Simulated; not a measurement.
GdTe:

```
Gd Te
1.0
     0.00000    3.12858    3.12858
     3.12858    0.00000    3.12858
     3.12858    3.12858    0.00000
Gd Te
1 1
Direct
  0.50000 0.50000 0.50000
  0.00000 0.00000 0.00000
```

The cell comes from a database or a generator and needn't be the stable form of this composition.

Base run:

- Program: an electronic-structure code
- Functional: PBEsol
- Potentials or basis: built-in PAW
- Cutoff: 420 eV (not typed: the program's choice for these potentials)
- k mesh: 5 × 5 × 5
- Occupations: gaussian, width 0.05 eV
- Spin: collinear spin, ferromagnetic start
- Starting moments: [7.0, 0.0] μB

Its results: band gap on the k mesh none (metal or under the smearing width); pressure -3.0 GPa; net moment 6.82 μB per cell; site moments Gd +6.79; Te -0.04 μB.

Task: The run is repeated on the same cell with these changes: functional from PBEsol to r2SCAN; cutoff from 420 eV (not typed: the program's choice for these potentials) to 500 eV (not typed: the program's choice for these potentials); hubbard terms from none to Gd f U = 3 eV; hubbard projectors from none to ortho-atomic (the default). What comes out?

Result: Band gap on the k mesh none (metal or under the smearing width); pressure -1.0 GPa; net moment 7.23 μB per cell; site moments Gd +7.15; Te -0.05 μB.

Several settings changed at once, so the effect can't be laid on one alone.

Caveats: spin-orbit coupling is left out, which moves the levels of the heavy elements; a cell with one magnetic atom can't hold antiferromagnetic order, which such compounds often take; the PAW data sets come from PBE, with cores solved anew for the run's functional, which leaves a small shift of forces and pressure; without U or exact exchange the f levels are misplaced, which can close gaps and shift moments and volumes (some runs); the magnetic or orbital state may not be the lowest (some runs).

Wall times with 2 atoms in the input: PBEsol single point, 2.1 s; r2SCAN+U single point, 9.1 s. They ran on 2 threads of Arm Neoverse V1. Launch command: `dft run input.yaml --threads 2 --pin off --max-ram 5632MiB --backend cpu --events-out ev --progress --plain --runs-dir out`. This isn't a like-for-like benchmark. The hosts were shared with other jobs. The program was a development build.
